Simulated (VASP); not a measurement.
# C: how does this run end? (projections on local functions)

C, P6_3/mmc (no. 194), 4 atoms in the cell. PBE, projections on local functions; PAW potentials C (PBE set).

INCAR.step1:
```
PREC = Accurate ; ENCUT = 500
EDIFF = 1E-6 ; ISMEAR = 0
SIGMA = 0.05 ; LASPH = T
LREAL = F ; ALGO = Normal
NELM = 120 ; LWAVE = T
LCHARG = F ; NBANDS = 20
KPAR = 4 ; GGA = PE
```

INCAR.step2:
```
PREC = Accurate
ENCUT = 500
EDIFF = 1E-6
ISMEAR = 0
SIGMA = 0.05
LASPH = T
LREAL = F
ALGO = None
NELM = 1
LCHARG = F
NBANDS = 20
GGA = PE
ISTART = 1
LWAVE = F
LOCPROJ = 99 : s : Hy
```

KPOINTS:
```
Automatic mesh
0
Gamma
  9 9 3
  0 0 0
```

POSCAR:
```
C
1.0
    2.4610000000      0.0000000000      0.0000000000
   -1.2305000000      2.1312885187      0.0000000000
    0.0000000000      0.0000000000      6.7080000000
C
4
Direct
    0.0000000000      0.0000000000      0.2500000000
    0.0000000000      0.0000000000      0.7500000000
    0.3333333333      0.6666666667      0.2500000000
    0.6666666667      0.3333333333      0.7500000000
```

Commands (each step's output is kept before the next begins):
```
cat potpaw_PBE.64/C/POTCAR > POTCAR
cp INCAR.step1 INCAR
mpirun -np 4 vasp_std > vasp.out
cp INCAR.step2 INCAR
mpirun -np 1 vasp_std > vasp.out
```

## Answer

VASP stops with «LPRJ_READER: ERROR: site index of function: 1 out of range: 99».

Cause: site index beyond the cell.

Changes that mend it:
```
(step 2)
- LOCPROJ = 99 : s : Hy
+ LOCPROJ = "1 2 3 4 : s : Pr
1 2 3 4 : p : Pr"
```
